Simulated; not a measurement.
Is this CdO structure a true minimum?

The cell was reached from a generator's guess, though it ends in a space group that the Crystallography Open Database lists for this formula.

Method: DFT PBE, scalar-relativistic, plane waves, PAW. Settings: cutoff 420 eV, Γ-centred mesh 20×20×20 on the computed 2-atom cell, Gaussian smearing of 0.10 eV; no spin polarisation.

The cell below (2 atoms, space group Fm-3m (No. 225)) is relaxed within its symmetry.

```yaml
crystal:
  lattice:
    - [0.00000, 2.38386, 2.38386]
    - [2.38386, 0.00000, 2.38386]
    - [2.38386, 2.38386, 0.00000]
  atoms:
    - { symbol: Cd, position: [0.50000, 0.50000, 0.50000] }
    - { symbol: O, position: [0.00000, 0.00000, 0.00000] }
```

For the test a repeat of it with 8 atoms (edges 3.37, 5.84, 5.84 Å) was strained at random (σ = 1.5 % a component), the atoms were moved at random (σ = 0.05 Å), and all was relaxed again on a coarse 6×4×4 mesh (in the run’s order of axes) with 0.20 eV smearing, with no symmetry imposed.

Question: Is the structure stable against such a distortion?

Answer: It returns, within 1 meV/atom of the unmoved cell on that mesh and with the same symmetry when read at 0.1 Å. So it is stable against the distortions that fit this cell and that this random move excites. Modes that don't fit the cell aren't tested.

Wall-clock times, where recorded: PBE single point (8 atoms), 6.8 s; PBE cell relaxation (2 runs, 2 to 8 atoms), 8.4 s to 1.8 min each. They ran on one thread of Intel Xeon 6975P-C (Granite Rapids). This isn't a like-for-like benchmark. The hosts were shared, so the times are rough. The program was a development build.
